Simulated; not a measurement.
Theory: DFT PBE, scalar-relativistic, plane waves, PAW. Settings: cutoff 420 eV, Γ-centred meshes spaced at most about 0.3 Å⁻¹, and about 0.25 Å⁻¹ or finer for metals (2π included), Gaussian smearing. No spin polarisation in the final relaxations.

All energies are static (0 K, no zero-point motion).

Two forms of Ga5BSb6 were relaxed alike.

1.

```cif
data_structure
_symmetry_space_group_name_H-M 'P-4m2'
_symmetry_Int_Tables_number 115
_cell_length_a 4.2653
_cell_length_b 4.2653
_cell_length_c 18.3490
_cell_angle_alpha 90.000
_cell_angle_beta 90.000
_cell_angle_gamma 90.000
_cell_volume 333.82
loop_
_atom_site_label
_atom_site_type_symbol
_atom_site_symmetry_multiplicity
_atom_site_Wyckoff_symbol
_atom_site_fract_x
_atom_site_fract_y
_atom_site_fract_z
_atom_site_occupancy
Ga1 Ga 2 e 0.00000 0.00000 0.65333 1
Ga2 Ga 2 f 0.50000 0.50000 0.82650 1
Ga3 Ga 1 a 0.00000 0.00000 0.00000 1
B1 B 1 c 0.50000 0.50000 0.50000 1
Sb1 Sb 2 g 0.50000 0.00000 0.73971 1
Sb2 Sb 2 g 0.00000 0.50000 0.91323 1
Sb3 Sb 2 g 0.50000 0.00000 0.43371 1
```

2.

```cif
data_structure
_symmetry_space_group_name_H-M 'P3m1'
_symmetry_Int_Tables_number 156
_cell_length_a 4.2698
_cell_length_b 4.2698
_cell_length_c 21.2299
_cell_angle_alpha 90.000
_cell_angle_beta 90.000
_cell_angle_gamma 120.000
_cell_volume 335.19
loop_
_atom_site_label
_atom_site_type_symbol
_atom_site_symmetry_multiplicity
_atom_site_Wyckoff_symbol
_atom_site_fract_x
_atom_site_fract_y
_atom_site_fract_z
_atom_site_occupancy
Ga1 Ga 1 a 0.00000 0.00000 0.17200 1
Ga2 Ga 1 a 0.00000 0.00000 0.82868 1
Ga3 Ga 1 c 0.66667 0.33333 0.00035 1
Ga4 Ga 1 c 0.66667 0.33333 0.34356 1
Ga5 Ga 1 c 0.66667 0.33333 0.65723 1
B1 B 1 a 0.00000 0.00000 0.50225 1
Sb1 Sb 1 a 0.00000 0.00000 0.29836 1
Sb2 Sb 1 a 0.00000 0.00000 0.61158 1
Sb3 Sb 1 a 0.00000 0.00000 0.95517 1
Sb4 Sb 1 c 0.66667 0.33333 0.12677 1
Sb5 Sb 1 c 0.66667 0.33333 0.47038 1
Sb6 Sb 1 c 0.66667 0.33333 0.78349 1
```

**Question.** Which form is favoured at zero pressure, and by what margin per atom?

**Answer.** Cell 1 is lower, by 24 meV/atom. Cell 1 has Ga and B ordered on zinc blende sites, space group P-4m2 (No. 115), 27.8 Å³/atom and no gap on its mesh; cell 2 has Ga and B ordered on wurtzite sites, space group P3m1 (No. 156), 27.9 Å³/atom and no gap. Counting Sb atoms around B and Ga (those within 1.25 times the shortest such distance or 1.15 times the sum of covalent radii; a plus sign parts nearer from farther groups), cell 1 has Ga 4, B 4 and cell 2 has Ga 4, B 1+3. In cell 1, around Ga on a site of symmetry 2mm lie 4 Sb at 2.66 Å; around B lie 4 Sb at 2.46 Å; around Sb on its first site lie 4 Ga at 2.66 Å; 4 more sites not described. In cell 2, Ga on its first site has 4 Sb at 2.65–2.68 Å; B is surrounded by 1 Sb at 2.32 Å and 3 Sb at 2.56 Å; around Sb on its first site lie 4 Ga at 2.65–2.68 Å; 9 more sites not described. Both come from invented guesses.

These runs have no spin–orbit coupling, which can matter for Sb. The zero gap of P-4m2, P3m1 may come from the functional, which often closes small gaps, or the cell may be a true semimetal. Cells relaxed within their symmetry can be saddle points.

The zinc blende arrangement is favoured by 24 meV/atom, and the clearest structural difference lies around boron. Boron is much smaller than gallium, yet its layer must share the in-plane spacing of a lattice set mainly by Ga–Sb bonds. In the zinc blende cell the misfit is spread over four equal B–Sb contacts of 2.46 Å, all stretched. In the wurtzite cell the boron layer lies perpendicular to one bond direction: the axial contact can shorten to 2.32 Å, but the three lying closer to the plane stay at 2.56 Å and are probably weak. This uneven strain likely adds to the usual preference of weakly ionic III–V compounds such as GaSb for zinc blende stacking. Because stacking and the orientation of the boron layer change together, the energy difference can't be assigned to either alone, nor read as a pure polytype energy. The ordering of these two cells also leaves open whether either would resist separation into GaSb and boron-rich phases, which the size mismatch would tend to favour.

Time and hardware: of two of the runs behind this (PBE cell relaxation; inputs of 12 atoms), the shorter needed 6.5 min of wall time and the longer 11 min, on one thread of Intel Xeon Platinum 8488C (Sapphire Rapids). Launch command: `dft run input.yaml --threads 1 --pin off --max-ram 2560MiB --backend cpu --events-out ev --progress --plain --runs-dir out`. The hosts were shared with other jobs. The program was a development build.
